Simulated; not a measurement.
## Mn, dhcp: geometry optimisation

These are results of an electronic-structure code, DFT, revPBE, plane waves (420 eV) with PAW, scalar-relativistic, not measurements. (PAW data from PBE, frozen cores regenerated.)

k-point mesh 14×14×4, Fermi-Dirac smearing 0.05 eV, starting moments 3.00 ×2, -3.00 ×2 μB. Cell and atoms relax.

Starting structure:

```yaml
crystal:
  lattice:
    - [2.5517868831, 0.0, 0.0]
    - [-1.2758934415, 2.2099122658, 0.0]
    - [0.0, 0.0, 8.3341359602]
  atoms:
    - { symbol: Mn, position: [0.0, 0.0, 0.0], spin: 3.0 }
    - { symbol: Mn, position: [0.0, 0.0, 0.5], spin: 3.0 }
    - { symbol: Mn, position: [0.3333333333, 0.6666666667, 0.25], spin: -3.0 }
    - { symbol: Mn, position: [0.6666666667, 0.3333333333, 0.75], spin: -3.0 }
hamiltonian:
  xc: revpbe
  pseudopotentials:
    kind: paw
    paw:
      Mn: "pseudopotentials/Mn.paw"
basis:
  ecutwfc: 420
  fft_grid_basis: typed
kpoints:
  mp_grid: { grid: [14, 14, 4], shift: [0, 0, 0] }
magnetization:
  spin_polarized: true
scf:
  occupations: { method: fermi_dirac, width: 0.05 }
relax:
  max_steps: 60
  f_tol: 0.01
  cell: {}
output:
  write_density: true
  write_potential: true
  elf: true
  volumetric_format: npy
```

Q: The pressure at the start is -9.4 GPa. By how much does the volume change?

A: From 11.75 to 10.99 Å³ per atom, -6.5 %. The final cell has a = 2.501 Å, c = 8.112 Å (c/a = 3.243).

Q: How much energy does the relaxation gain?

A: 25.4 meV per atom.

Path of the relaxation (the plane waves are chosen anew near the end, which can shift the energy a little):

```csv
step,E − E(final) (meV/atom),V (Å³/atom),P (GPa),max force (eV/Å)
0,25.37,11.750,-9.45,0.000
1,7.04,11.369,-5.58,0.000
2,0.59,10.853,2.47,0.000
3,-0.33,11.005,-0.35,0.000
4,-0.36,10.985,0.00,0.000
5,0.00,10.985,0.02,0.000
```

Q: Which magnetic state does it end in?

A: ferrimagnetic, largest moment 0.76 μB in the atomic sphere; moments 0.76 ×2, -0.68 ×2 μB.

The revPBE relaxation behind this (4 atoms in its input) took 70 s of wall time on 2 threads of Arm Neoverse V2. The host was shared with other jobs. The program was a development build.
